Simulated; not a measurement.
The elements of this relaxed trial crystal are hidden behind letters.

```
lattice vectors (Å)
   6.6669    0.0000    0.0000
  -3.3334    5.7737    0.0000
   0.0000    0.0000    5.3192
fractional positions
X 0.8293 0.1707 0.7500
X 0.3414 0.1707 0.7500
X 0.8293 0.6586 0.7500
X 0.1707 0.8293 0.2500
X 0.6586 0.8293 0.2500
X 0.1707 0.3414 0.2500
Z 0.6667 0.3333 0.2500
Z 0.3333 0.6667 0.7500
```

Method: DFT PBE, scalar-relativistic, plane waves, PAW. The final run on the 8-atom cell used 420 eV, a Γ-centred 6×6×6 mesh, 0.10 eV smearing and no spin polarisation.

- Space group: P6_3/mmc (No. 194)
- Conventional cell: a = 6.667 Å, c = 5.319 Å
- Volume per atom: 25.59 Å³
- Density: 6.99 g/cm³
- Energy over the elements: +0.14 eV/atom
- Gap on the 6×6×6 mesh of the 8-atom cell: 0 eV (a metal)

Energies are uncorrected and count from the elements' standard states at the same level.

Task: X is a p-block element of period 5 and Z is a p-block element of period 4. Which elements are they?

Result: X = Sn, Z = As, so the formula is Sn3As, here in the Ni3Sn (D0_19) type. Density times volume gives a mean mass of 6.99 × 25.59/1.6605 = 107.7 u per atom, and this set has 107.8 u. Among the elements that the hints allow, noble gases aside, only these give it. Sn is surrounded by 8 Sn at 3.25–3.41 Å and 4 As at 3.26–3.33 Å; As has 12 Sn at 3.26–3.33 Å.

A structure relaxed within its symmetry needn't be a true minimum. Another cell of the same search, in R-3m, lies 112 meV/atom lower, so this cell isn't the stable form at this level.

Timing: 3 of the runs behind this (PBE cell relaxation; inputs of 4 to 8 atoms) needed 90 s to 6.8 min of wall time each, on one thread of Intel Xeon at 2.5 GHz (Skylake/Cascade Lake). Launch command: `dft run input.yaml --threads 1 --pin off --max-ram 2560MiB --backend cpu --events-out ev --progress --plain --runs-dir out`. The hosts were shared, so the times are rough. The program was a development build.
